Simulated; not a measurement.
Method: DFT PBE, scalar-relativistic, plane waves, PAW. All cells share a 420 eV cutoff and Γ-centred k meshes spaced at most about 0.3 Å⁻¹ (about 0.25 or finer for metals, 2π included). No spin polarisation.

Each guess is relaxed in cell and atoms at zero pressure, on a coarse mesh first where it starts far from rest and then on a converged one. The steps can't lower the symmetry of the start, but it can rise. Energies are static (0 K, no zero-point motion).

Two unrelaxed guesses for Be2Se3:

A.

```
Be Se
1.0
     3.58578    0.00000    0.00000
     0.00000    3.58578    0.00000
     0.00000    0.00000    6.64470
Be Se
2 3
Direct
  0.50000 0.00000 0.25601
  0.00000 0.50000 0.74399
  0.00000 0.00000 0.00000
  0.50000 0.00000 0.63162
  0.00000 0.50000 0.36838
```

B.

```
Be Se
1.0
     3.63310    2.09757    2.89440
    -3.63310    2.09757    2.89440
     0.00000   -4.19515    2.89440
Be Se
2 3
Direct
  0.81876 0.81876 0.81876
  0.18124 0.18124 0.18124
  0.00000 0.50000 0.00000
  0.00000 0.00000 0.50000
  0.50000 0.00000 0.00000
```

**Question.** Do they relax into the same structure? If not, which is lower?

**Answer.** No. A ends lower, by 65 meV/atom. A: P-4m2 at 17.1 Å³/atom → P-4m2 at 17.4 Å³/atom; B: R-3m at 26.5 Å³/atom → R-3m at 24.1 Å³/atom. Counting Se atoms around Be (those within 1.25 times the shortest such distance or 1.15 times the sum of covalent radii, 1.27 where that leaves under three), the end of A has Be 6 and the end of B has Be 3. End of A. Conventional cell: a = 3.293 Å, c = 8.011 Å. Around Be lie 6 Se at 2.38–2.50 Å; around Se on a site of symmetry -4m2 lie 4 Be at 2.38 Å; Se on a site of symmetry 2mm has 4 Be at 2.50 Å. End of B. Conventional cell: a = 7.327 Å, c = 7.770 Å. Be has 3 Se at 2.12 Å; Se has 2 Be at 2.12 Å.

Ends held by symmetry can be saddle points. Neither end is the lowest form computed: that has space group P1 (No. 1) and lies 0.47 eV/atom below the better end. Even the lowest of the cells shown lies +0.05 eV/atom against the elements. Weakly bound directions are ill-defined at this level, which has no dispersion term (P-4m2, R-3m), and this can change margins and order among such cells. Some structure types and database cells were kept out of the candidates from the start, so a known form may be missing.
